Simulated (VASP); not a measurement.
# Ag (Im-3m) in VASP: further runs, part 2 of 2

VASP 6.6.1.

## 4. Single point, r2SCAN

POSCAR reads:

```
Ag
1.0
    3.7816700517      0.0000000000      0.0000000000
   -1.8908350259      3.2750223335      0.0000000000
    0.0000000000      0.0000000000      4.2904312645
Ag
3
Direct
    0.2254000000      0.0000000000      0.3333333333
    0.0000000000      0.2254000000      0.6666666667
    0.7746000000      0.7746000000      0.0000000000
```

INCAR.step1 reads:

```
SYSTEM = Ag
ALGO     = Normal         ! electronic algorithm
EDIFF    = 1E-4           ! SCF threshold, eV
ENCUT    = 520            ! plane-wave cutoff, eV
GGA      = PE             ! functional
ISMEAR   = 0              ! smearing method
LASPH    = .True.         ! aspherical terms in the spheres
LCHARG   = .False.        ! write CHGCAR
LREAL    = .False.        ! projectors in reciprocal space
LWAVE    = .True.         ! write WAVECAR
NBANDS   = 24             ! bands
NELM     = 100            ! most SCF steps
PREC     = Accurate       ! precision mode
SIGMA    = 0.1            ! smearing width, eV
```

INCAR.step2 reads:

```
SYSTEM = Ag
ALGO     = Normal         ! electronic algorithm
EDIFF    = 1E-6           ! SCF threshold, eV
ENCUT    = 520            ! plane-wave cutoff, eV
ISIF     = 2              ! what is computed and relaxed
ISMEAR   = 0              ! smearing method
ISTART   = 1            
LASPH    = .True.         ! aspherical terms in the spheres
LCHARG   = .False.        ! write CHGCAR
LMIXTAU  = .True.       
LREAL    = .False.        ! projectors in reciprocal space
LWAVE    = .False.        ! write WAVECAR
METAGGA  = R2SCAN         ! meta-GGA
NBANDS   = 24             ! bands
NELM     = 100            ! most SCF steps
PREC     = Accurate       ! precision mode
SIGMA    = 0.1            ! smearing width, eV
```

KPOINTS reads:

```
k-points
0
Gamma
  6 6 4
  0 0 0
```

Potentials or basis: VASP PAW PBE potentials, release 64 (Ag).

Started as:

```console
> cat potpaw_PBE.64/Ag/POTCAR > POTCAR
> cp INCAR.step1 INCAR
> mpirun -np 1 vasp_std > vasp.out
> cp INCAR.step2 INCAR
> mpirun -np 1 vasp_std > vasp.out
```

OUTCAR:

```text
SYSTEM = Ag
   EDIFF = 1E-6
   ENCUT = 520
   ISIF = 2
   ISMEAR = 0
   ISTART = 1
   LASPH = .True.
   LREAL = .False.
   METAGGA = R2SCAN
   NELM = 100
   PREC = Accurate

 ion  position               nearest neighbor table
   1  0.225  0.000  0.333-   3 2.06   2 2.06   3 2.98   3 2.98   2 2.98   2 2.98   2 3.22   3 3.22

   2  0.000  0.225  0.667-   3 2.06   1 2.06   3 2.98   3 2.98   1 2.98   1 2.98   1 3.22   3 3.22

   3  0.775  0.775  0.000-   1 2.06   2 2.06   2 2.98   1 2.98   1 2.98   2 2.98   1 3.22   2 3.22

  LATTYP: Found a hexagonal cell.
 ALAT       =     3.7816700517
 C/A-ratio  =     1.1345334749

  Lattice vectors:

 A1 = (   3.7816700517,   0.0000000000,   0.0000000000)
 A2 = (  -1.8908350259,   3.2750223335,   0.0000000000)
 A3 = (   0.0000000000,   0.0000000000,   4.2904312645)

Analysis of symmetry for initial positions (statically):
=====================================================================
 Subroutine PRICEL returns:
 Original cell was already a primitive cell.

[... 169 lines left out ...]
  free energy    TOTEN  =       -55.62544400 eV

  energy without entropy =      -55.62350870  energy(sigma->0) =      -55.62447635

 E-fermi :   8.2285     XC(G=0): -12.4611

 val. band max:        8.0238002859   @ k =   0.0000   0.1667   0.2500
 cond. band min:       8.3284563643   @ k =  -0.1667   0.5000   0.2500
 fundamental gap:      0.3046560784
 Fermi energy:         8.2285484948

 k-point     1 :       0.0000    0.0000    0.0000
  band No.  band energies     occupation
      1      -0.2899      2.00000
      2      -0.2899      2.00000
      3       0.4034      2.00000
      4       0.4480      2.00000
      5       0.4640      2.00000
      6       0.4640      2.00000
[... 637 lines left out ...]
     23      24.9417      0.00000
     24      24.9417      0.00000

------------------------ aborting loop because EDIFF is reached ----------------------------------------

  FORCE on cell =-STRESS in cart. coord.  units (eV):
  Direction    XX          YY          ZZ          XY          YZ          ZX
  --------------------------------------------------------------------------------------
  -------------------------------------------------------------------------------------
  Total       17.9777586     17.9777586     35.9140344     -0.0000000      0.0000000      0.0000000
  in kB      542.0598957    542.0598957   1082.8690177     -0.0000000      0.0000000      0.0000000
  external PRESSURE =     722.3296030 kB  Pullay stress =       0.0000000 kB

 VOLUME and BASIS-vectors are now :
 -----------------------------------------------------------------------------
  energy-cutoff  :      520.00
  volume of cell :       53.14
      direct lattice vectors                 reciprocal lattice vectors
     3.781670052  0.000000000  0.000000000     0.264433435  0.152670715  0.000000000
    -1.890835026  3.275022333  0.000000000     0.000000000  0.305341429  0.000000000
     0.000000000  0.000000000  4.290431264     0.000000000  0.000000000  0.233076802

 POSITION                                       TOTAL-FORCE (eV/Angst)
 -----------------------------------------------------------------------------------
      0.85239      0.00000      1.43014        15.593828      0.000000      0.000000
     -0.42619      0.73819      2.86029        -7.796914     13.504652     -0.000000
      1.46464      2.53683      0.00000        -7.796914    -13.504652     -0.000000
 -----------------------------------------------------------------------------------
    total drift:                                0.000040      0.000069     -0.000000

  FREE ENERGIE OF THE ION-ELECTRON SYSTEM (eV)
  ---------------------------------------------------
  free  energy   TOTEN  =       -55.6254439979 eV

  energy  without entropy=      -55.6235086997  energy(sigma->0) =      -55.62447635
```

OUTCAR.step1:

```text
SYSTEM = Ag
   EDIFF = 1E-4
   ENCUT = 520
   GGA = PE
   ISMEAR = 0
   LASPH = .True.
   LREAL = .False.
   NELM = 100
[... 873 lines left out ...]
      0.85239      0.00000      1.43014        15.507528      0.000000      0.000000
     -0.42619      0.73819      2.86029        -7.753764     13.429913     -0.000000
      1.46464      2.53683      0.00000        -7.753764    -13.429913     -0.000000
 -----------------------------------------------------------------------------------
    total drift:                                0.000003      0.000004     -0.000000

  FREE ENERGIE OF THE ION-ELECTRON SYSTEM (eV)
  ---------------------------------------------------
  free  energy   TOTEN  =         0.3952822154 eV

  energy  without entropy=        0.3973761460  energy(sigma->0) =        0.39632918
```

Wall time 67 s (1 thread of Intel Xeon Platinum 8488C (Sapphire Rapids), shared host); peak memory 0.17 GiB.

What came out:

| Property | Result |
| --- | --- |
| Free energy | -55.6254 eV |
| Pressure | 72.2 GPa |
| Largest force | 15.594 eV/Å |
| Band gap on the k mesh | none (metal or under the smearing width) |

Forces in eV/Å, atoms in the order of the input:
```
Ag   15.594   0.000   0.000
Ag   -7.797  13.505   0.000
Ag   -7.797 -13.505   0.000
```

Levels at points of the mesh, in eV from the Fermi level:
```tsv
k point	band 14	band 15	band 16	band 17	band 18	band 19	band 20	band 21
(0.00, 0.00, 0.00)	-2.89	-2.70	-2.13	3.21	3.21	9.07	9.43	9.43
(0.50, 0.00, 0.00)	-3.35	-2.43	-2.09	-1.75	4.67	5.20	6.90	7.42
(0.00, 0.00, 0.50)	-3.18	-2.70	-1.80	-1.80	9.57	9.57	9.69	11.17
(0.50, 0.00, 0.50)	-2.84	-2.59	-1.14	-0.26	0.63	1.72	6.64	7.43
```

Caveat: the k mesh is coarse (spacing up to 0.37 Å⁻¹), so the values aren't converged; the pressure on the cell as given is tens of GPa; the PAW data sets were made with another functional, which shifts forces and pressure a little.

## 5. The runs side by side

| task | cell | k mesh | cutoff (eV) | mesh quality | gap on the mesh (eV) | pressure (GPa) |
| --- | --- | --- | --- | --- | --- | --- |
| single point | Im-3m, 17.43 Å³/atom | 9 × 9 × 9 | 520 | not flagged | none | 0.1 |
| relaxation of cell and atoms | relaxed | 9 × 9 × 9 | 600 | not flagged | none | 0.2 |
| single point | P3_121, 17.71 Å³/atom | 6 × 6 × 4 | 520 | coarse | none | 72.2 |

Alike in all rows: level r2SCAN; potentials or basis VASP PAW PBE potentials, release 64 (Ag); no spin polarisation; smearing gaussian 0.1 eV.

Caveats: some runs use coarse meshes; the PAW data sets were made with another functional, which shifts forces and pressure a little; the pressure on the cell as given is tens of GPa (some runs).

Absolute energies hang on the potentials; compare differences alone.
